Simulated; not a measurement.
## Calculated ³⁷Cl NMR of the central transition for K2TiCl6

Cell: an entry of the Crystallography Open Database (COD), its atoms then relaxed with PBE in this cell.

Space group Fm-3m (No. 225); a = 9.7920 Å.

```
site  Wyckoff  site symmetry       x       y       z
   K       8c           -43m  0.2500  0.2500  0.2500
  Ti       4a           m-3m  0.0000  0.0000  0.0000
  Cl      24e           4m.m  0.2400  0.5000  0.5000
```

One atom of each set is listed; the run and its k-mesh use a cell of 9 atoms with edges of 6.92, 6.92, 6.92 Å.

Computed with an electronic-structure code: DFT, PBE, plane waves and PAW, scalar-relativistic, 420 eV cutoff, Γ-centred 4×4×4 k-points, fixed occupations.

³⁷Cl has I = 3/2 and Q = -63.93 mb (Pyykkö 2018); at 21.1 T its Larmor frequency is ν₀ = 73.4 MHz. Only the quadrupole interaction is simulated: positions count from each site's isotropic chemical shift, and shift anisotropy, dipolar and J coupling are left out.

(1) Give C_Q, η, the quadrupolar product P_Q = |C_Q|(1 + η²/3)^½, the second-order isotropic shift and the breadth of the pattern (static powder) for each Cl site.

## Answers

(1) 

```csv
site,first shell,C_Q (MHz),η,P_Q (MHz),δ_QIS (ppm),breadth (kHz)
Cl,1 Ti at 2.35 Å,-11.0,0.00,11.0,-561,214
```

δ_QIS = −(ν_Q²/30ν₀²)[I(I+1) − 3/4](1 + η²/3) × 10⁶ ppm with ν_Q = 3|C_Q|/[2I(2I−1)]; it falls as 1/B₀² in ppm, and the breadth as 1/B₀ in kHz.

An axis of threefold or higher order runs through Cl, so V_zz lies along it and η is zero.

Timing: the run behind this (9 atoms in its input) needed 40 s of wall time on one thread of Arm Neoverse V2. Command: `dft run input.yaml --threads 1 --pin off --max-ram 2560MiB --backend cpu --events-out ev --progress --plain --runs-dir out`. The host was shared with other jobs. The program was a development build.
